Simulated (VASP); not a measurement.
**VASP 6.6.1 run: InSb**

INCAR

```
ENCUT = 520
LWAVE = .FALSE.
LCHARG = .FALSE.
EDIFF = 1E-7
METAGGA = MBJ
LREAL = .FALSE.
ISMEAR = -1
NBANDS = 16
NSW = 0
NELM = 120
PREC = Accurate
LASPH = .TRUE.
IBRION = -1
ISIF = 2
SIGMA = 0.02
```

KPOINTS

```
KPOINTS created by Atomic Simulation Environment
0
Gamma
6 6 6
0 0 0
```

POSCAR

```
In Sb
 1.0000000000000000
     0.0819878252000000    3.2795130080999999    3.2795130080999999
     3.2795130080999999    0.0819878252000000    3.2795130080999999
     3.3615008333000000    3.3615008333000000    0.0000000000000000
 In  Sb
   1   1
Cartesian
 -0.0000000000000000 -0.0000000000000000  0.0273775980944947
  1.6807504166500000  1.6807504166500000  1.6123789059555054
```

The recommended PBE PAW datasets give the neutral cell 18 valence electrons.

Command

```
mpirun -np 1 vasp_std
```

How does this run end, and what does it give?

It converged. Results: gap between bands v and c on the k mesh 0.11 eV; least direct gap on the k mesh 0.11 eV. Band v is the last that the valence electrons fill when counted band by band, and c is the next.

OSZICAR

```
N       E                     dE             d eps       ncg     rms          rms(c)
DAV:   1     0.707322252001E+03    0.70732E+03   -0.78186E+03  1472   0.111E+03
DAV:   2     0.594830968068E+03   -0.11249E+03   -0.10870E+03  1696   0.274E+02
DAV:   3     0.588091313070E+03   -0.67397E+01   -0.67185E+01  1824   0.709E+01
DAV:   4     0.587882813374E+03   -0.20850E+00   -0.20845E+00  2040   0.137E+01
DAV:   5     0.587874142280E+03   -0.86711E-02   -0.86708E-02  2200   0.217E+00    0.825E+00
DAV:   6     0.588503524678E+03    0.62938E+00   -0.73340E+00  1888   0.377E+01    0.305E+00
DAV:   7     0.589014339678E+03    0.51081E+00   -0.94795E-01  1496   0.839E+00    0.183E+00
DAV:   8     0.589145646309E+03    0.13131E+00   -0.19587E-01  1688   0.328E+00    0.922E-01
DAV:   9     0.589373134747E+03    0.22749E+00   -0.45008E-02  1776   0.104E+00    0.463E-01
DAV:  10     0.589426291353E+03    0.53157E-01   -0.12964E-02  2000   0.132E+00    0.384E-01
...
DAV:  31     0.589521874338E+03   -0.14100E-04   -0.21055E-10   736   0.121E-04    0.107E-04
DAV:  32     0.589521881128E+03    0.67904E-05   -0.10772E-10   736   0.719E-05    0.843E-05
DAV:  33     0.589521883340E+03    0.22115E-05   -0.61967E-11   736   0.569E-05    0.842E-05
DAV:  34     0.589521886353E+03    0.30135E-05   -0.41836E-11   736   0.554E-05    0.844E-05
DAV:  35     0.589521894792E+03    0.84391E-05   -0.71128E-11   736   0.617E-05    0.560E-05
DAV:  36     0.589521903280E+03    0.84881E-05   -0.68545E-11   736   0.539E-05    0.300E-05
DAV:  37     0.589521905726E+03    0.24460E-05   -0.20902E-11   736   0.334E-05    0.249E-05
DAV:  38     0.589521906650E+03    0.92390E-06   -0.77662E-12   736   0.232E-05    0.221E-05
DAV:  39     0.589521906563E+03   -0.87064E-07   -0.44741E-12   736   0.173E-05
   1 F= 0.58952191E+03 E0= 0.58952195E+03  d E =-.844868E-04
```

Standard output (part)

```
POSCAR found type information on POSCAR InSb
 POSCAR found :  2 types and       2 ions
 LDA part: xc-table for (None), standard interpolation
 POSCAR, INCAR and KPOINTS ok, starting setup
 WAVECAR not read
 entering main loop
```

The MBJ potential has no energy functional, so only its levels carry meaning.

On sound settings PBE gives a gap of 0.16 eV on its mesh and a pressure of 1.4 GPa for the intended cell.

Run time: the VASP run behind this (2 atoms in its input) took 2.6 min of wall time on one MPI rank of Intel Xeon Platinum 8488C. The host was shared, so the time is rough.
